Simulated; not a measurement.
Crystal: PtRh.

```
Rh Pt
1.0
     0.00000    2.43486    2.43486
     2.43486    0.00000    2.43486
     2.43486    2.43486    0.00000
Rh Pt
1 1
Direct
  0.50000 0.50000 0.50000
  0.00000 0.00000 0.00000
```

The cell was built by a generator and needn't be a form met in nature.

| Property | Result |
| --- | --- |
| Program | unnamed code |
| Task | relaxation of cell and atoms |
| Functional | HSEsol |
| Potentials or basis | built-in PAW |
| Cutoff | 420 eV (not typed: the program's choice for these potentials) |
| k mesh | 5 × 5 × 5 |
| Occupations | fermi-dirac, width 0.05 eV |
| Spin | no spin polarisation |

At the start: volume 14.44 Å³/atom.

How do energy, volume and symmetry change on relaxing?

It ends after 6 steps and the volume is 16.25 Å³/atom (+12.6 %); space group Fm-3m (No. 225, to 0.05 Å).

Step by step:
| step | energy change (eV) | largest force (eV/Å) | volume (Å³) |
| --- | --- | --- | --- |
| 1 | 0.0000 | 0.0000 | 28.87 |
| 2 | -0.3441 | 0.0000 | 33.30 |
| 3 | -0.3567 | 0.0000 | 32.68 |
| 4 | -0.3574 | 0.0000 | 32.50 |
| 5 | -0.3574 | 0.0000 | 32.51 |
| 6 | -0.3593 | 0.0000 | 32.51 |

Final structure:
```yaml
crystal:
  lattice:
    - [0.00000, 2.53310, 2.53310]
    - [2.53310, 0.00000, 2.53310]
    - [2.53310, 2.53310, 0.00000]
  atoms:
    - { symbol: Rh, position: [0.50000, 0.50000, 0.50000] }
    - { symbol: Pt, position: [0.00000, 0.00000, 0.00000] }
```

Caveat: the k mesh is coarse (spacing up to 0.45 Å⁻¹), so the values aren't converged, least of all with exact exchange; the plane-wave basis is chosen anew once the cell has moved, so the energies of steps on either side of that aren't comparable; the PAW data sets come from PBE, with cores solved anew for the run's functional, which leaves a small shift of forces and pressure.

The HSEsol cell relaxation behind this (2 atoms in its input) took 63 s of wall time on one NVIDIA H100 GPU, with 2 threads of AMD EPYC 7R13 (Zen 3). The host was shared, and the program was a development build.
